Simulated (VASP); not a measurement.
**TaBr5: relaxation of cell and atoms with PBE**

Crystal: TaBr5.

```xyz
6
Lattice="-4.8099 4.8099 2.6469 4.8099 -4.8099 2.6469 4.8099 4.8099 -2.6469" Properties=species:S:1:pos:R:3 pbc="T T T"
Ta    0.0000    0.0000    0.0000
Br    7.2267    0.6688    0.0000
Br    0.6688    2.3931    0.0000
Br    4.1411    2.4168    2.6469
Br   -2.4168    4.1411    2.6469
Br    0.0000    0.0000    2.6469
```

The cell was built by a generator and needn't be a form met in nature.

```json
{
 "Program": "VASP 6.6.1",
 "Task": "relaxation of cell and atoms",
 "Functional": "PBE",
 "Potentials or basis": "VASP PAW PBE potentials, release 64 (Ta_pv, Br)",
 "Cutoff": "520 eV",
 "k mesh": "6 × 6 × 6",
 "Occupations": "gaussian, width 0.03 eV",
 "Spin": "no spin polarisation",
 "Further INCAR settings": "ALGO = Normal; EDIFF = 1e-07; IBRION = 2; POTIM = 0.3; EDIFFG = -0.005; NSW = 60; ISIF = 3"
}
```

```json
{
 "Relaxed volume": "41.55 Å³/atom",
 "Relaxed cell": "a = 7.357 Å, b = 7.357 Å, c = 7.357 Å, α = 97.42°, β = 97.42°, γ = 137.87°",
 "Space group after relaxing (to 0.05 Å)": "I4/m (No. 87)",
 "Energy gained by relaxing": "0.2 meV/atom",
 "Ionic steps": "32",
 "Pressure after relaxing": "0.0 GPa",
 "Band gap on the k mesh": "1.55 eV, direct"
}
```

Forces in eV/Å, atoms in the order of the input:
```
Ta   0.000  0.000  0.000
Br  -0.002 -0.001  0.000
Br  -0.001  0.002  0.000
Br   0.001 -0.002  0.000
Br   0.002  0.001  0.000
Br   0.000  0.000  0.000
```

The path:
```tsv
step	energy change (eV)	largest force (eV/Å)	pressure (GPa)	volume (Å³)
1	0.0000	0.0077	-0.01	244.95
2	0.0000	0.0065	0.00	244.91
3	0.0000	0.0087	0.02	244.80
4	0.0000	0.0084	0.03	244.80
5	0.0000	0.0076	0.03	244.80
6	0.0000	0.0065	0.03	244.80
7	0.0000	0.0062	0.02	244.86
8	-0.0001	0.0108	-0.01	245.01
9	-0.0001	0.0097	-0.01	245.05
10	-0.0001	0.0071	0.00	245.14
11	-0.0001	0.0071	0.00	245.33
12	-0.0001	0.0060	0.00	245.22
13	-0.0001	0.0059	0.00	245.24
14	-0.0002	0.0060	0.00	245.32
15	-0.0002	0.0081	0.01	245.47
16	-0.0003	0.0146	0.03	245.76
17	-0.0005	0.0289	0.07	246.36
18	-0.0004	0.0574	0.14	247.55
19	-0.0005	0.0423	0.10	246.89
20	-0.0005	0.0419	0.10	246.90
21	-0.0005	0.0415	0.10	246.94
22	-0.0005	0.0403	0.10	247.00
23	-0.0006	0.0382	0.09	247.14
24	-0.0007	0.0339	0.08	247.40
25	-0.0008	0.0252	0.06	247.94
26	-0.0009	0.0071	0.02	249.00
27	-0.0010	0.0018	0.00	249.35
28	-0.0010	0.0024	0.00	249.30
29	-0.0009	0.0048	0.01	249.15
30	-0.0009	0.0031	0.01	249.25
31	-0.0010	0.0030	0.00	249.26
32	-0.0010	0.0026	0.00	249.28
```

Final structure:
```
CELL_PARAMETERS angstrom
-4.85455 4.85455 2.64438
4.85455 -4.85455 2.64438
4.85455 4.85455 -2.64438
ATOMIC_POSITIONS crystal
Ta 0.00000 0.00000 0.00000
Br 0.06258 0.75185 0.81444
Br 0.24815 0.06258 0.31073
Br 0.75185 0.93742 0.68927
Br 0.93742 0.24815 0.18556
Br 0.50000 0.50000 0.00000
```

Levels at points of the mesh, in eV from the valence-band top:
```tsv
k point	band 21	band 22	band 23	band 24	band 25	band 26
(0.00, 0.00, 0.00)	-0.30	-0.30	-0.09	1.55	1.75	1.75
(0.50, 0.00, 0.00)	-0.32	-0.31	-0.02	2.21	2.30	2.49
(0.50, 0.50, 0.00)	-0.63	-0.38	-0.02	1.55	1.67	1.85
(0.50, 0.50, 0.50)	-0.81	-0.62	0.00	1.55	1.79	1.79
```

It took 20 min on 4 MPI ranks on Intel(R) Xeon(R) Platinum 8488C (Sapphire Rapids), on a shared host, peak memory 0.55 GiB a rank.

Caveat: spin-orbit coupling is left out, which moves the levels of the heavy elements. A k mesh can miss the band edges.
